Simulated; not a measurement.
Pressure against volume in Ba3Mg2

The cell was found from a structure generator's guess, not taken from experiment.

Method: DFT PBE, scalar-relativistic, plane waves, PAW. Cutoff 420 eV, Γ-centred 6×6×4 mesh (5-atom cell), Gaussian smearing of 0.10 eV, no spin polarisation.

```
Ba Mg
1.0
     6.13102    0.00000    0.00000
    -3.06551    5.30962    0.00000
     0.00000    0.00000    7.55677
Ba Mg
3 2
Direct
  0.00000 0.00000 0.00000
  0.33333 0.66667 0.66060
  0.66667 0.33333 0.33940
  0.33333 0.66667 0.14010
  0.66667 0.33333 0.85990
```

The cell was set to several volumes, with shape and atoms relaxed at each where symmetry leaves them free. Pressure is positive in compression, and energies count from the lowest row. No row has a gap on its mesh.

| row | V (Å³/atom) | P (GPa) | ΔE (meV/atom) |
| --- | --- | --- | --- |
| 1 | 43.296 | 1.91 | 32.8 |
| 2 | 44.772 | ? | ? |
| 3 | 46.248 | 0.84 | 7.8 |
| 4 | 47.724 | 0.40 | 2.0 |
| 5 | 49.200 | 0.01 | 0.0 |
| 6 | 50.676 | -0.34 | 1.4 |
| 7 | 52.152 | -0.64 | 5.9 |
| 8 | 54.120 | -0.99 | 16.0 |

Problem. Find B = −V·ΔP/ΔV from rows 4 and 6 and from rows 1 and 3, and from the two its slope B′ and its value B0 at zero pressure.

Solution. Rows 4 and 6 give −(47.724 + 50.676)/2 × (-0.34 − (0.40))/(50.676 − 47.724) = 12.3 GPa at a mean pressure of 0.03 GPa. Rows 1 and 3 give −(43.296 + 46.248)/2 × (0.84 − (1.91))/(46.248 − 43.296) = 16.2 GPa at a mean pressure of 1.38 GPa. So B′ = (16.2 − 12.3)/(1.38 − (0.03)) = 2.89 and B0 = 12.3 − 2.89 × (0.03) = 12.2 GPa. A third-order Birch–Murnaghan fit to all the energies gives B0 = 12.2 GPa and B′ = 2.9.

Problem. Estimate the pressure and energy of row 2.

Solution. From row 5, V0 = 49.200 × (1 + (0.01)/12.2) = 49.240 Å³/atom. Murnaghan's form P = (B0/B′)·[(V0/V)^B′ − 1] gives (12.2/2.89) × [(49.240/44.772)^2.89 − 1] = 1.34 GPa; the computed pressure is 1.34 GPa, so the estimate is off by 0.00 GPa. The work of compression from row 3, with the mean of the two pressures, gives ΔE = 7.8 + (1.34 + 0.84)/2 × (46.248 − 44.772)/160.2 × 1000 = 17.8 meV/atom (1 eV/Å³ = 160.2 GPa); the computed value is 17.9 meV/atom.

All volumes keep the k mesh of the relaxed cell. A later test with randomly moved atoms came back to the same energy, though modes that don't fit the test's cell weren't probed.

Wall time of the runs with 5 atoms in the input, where recorded: PBE fixed-volume relaxation (7 runs), 35 to 49 s each; PBE cell relaxation (2 runs), 32 to 50 s each. They ran on one thread of Arm Neoverse V1. Launch command: `dft run input.yaml --threads 1 --pin off --max-ram 2560MiB --backend cpu --events-out ev --progress --plain --runs-dir out`. This isn't a like-for-like benchmark. The hosts were shared with other jobs. The program was a development build.
